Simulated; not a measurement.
Crystal: CuTe.

```
Cu Te
1.0
     3.86166    0.00000    0.00000
    -1.93083    3.34430    0.00000
     0.00000    0.00000    3.76879
Cu Te
1 1
Cartesian
  0.0000 0.0000 0.0000
  1.9308 1.1148 1.8844
```

The cell comes from a database or a generator and needn't be the stable form of this composition.

Base run:

| Property | Result |
| --- | --- |
| Program | unnamed code |
| Functional | PBEsol |
| Potentials or basis | all-electron LAPW, scalar-relativistic |
| Cutoff | 219 eV (chosen from the basis error) |
| Basis error allowed | 0.001 eV/atom |
| k mesh | 6 × 6 × 5 |
| Occupations | gaussian, width 0.05 eV |
| Spin | collinear spin, ferromagnetic start |
| Starting moments | [0.6, 0.0] μB |
| Hubbard terms | Cu d U = 3 eV |

Its results: band gap on the k mesh none (metal or under the smearing width); pressure -8.6 GPa; net moment 0.00 μB per cell.

**Question.** The run is repeated on the same cell with these changes: functional from PBEsol to PBE. What comes out?

**Answer.** Band gap on the k mesh none (metal or under the smearing width); pressure -5.4 GPa; net moment 0.00 μB per cell.

PBE binds less tightly than PBEsol, so the same cell stands under more pressure.

Caveats: the k mesh is thin for a metal, which can move the energy by tens of meV per atom; U is the effective U less J, on atomic orbitals that reach past the spheres; the U is typed as a test and isn't derived for this compound; the starting moments weren't kept.

Wall-clock times with 2 atoms in the input: PBE+U single point, 63 s; PBEsol+U single point, 66 s. They ran on one thread of Arm Neoverse N1. Launch command: `dft run input.yaml --threads 1 --pin off --max-ram 3072MiB --backend cpu --events-out ev --progress --plain --runs-dir out`. Each time covers all that its run computed. The hosts were shared, and the program was a development build.
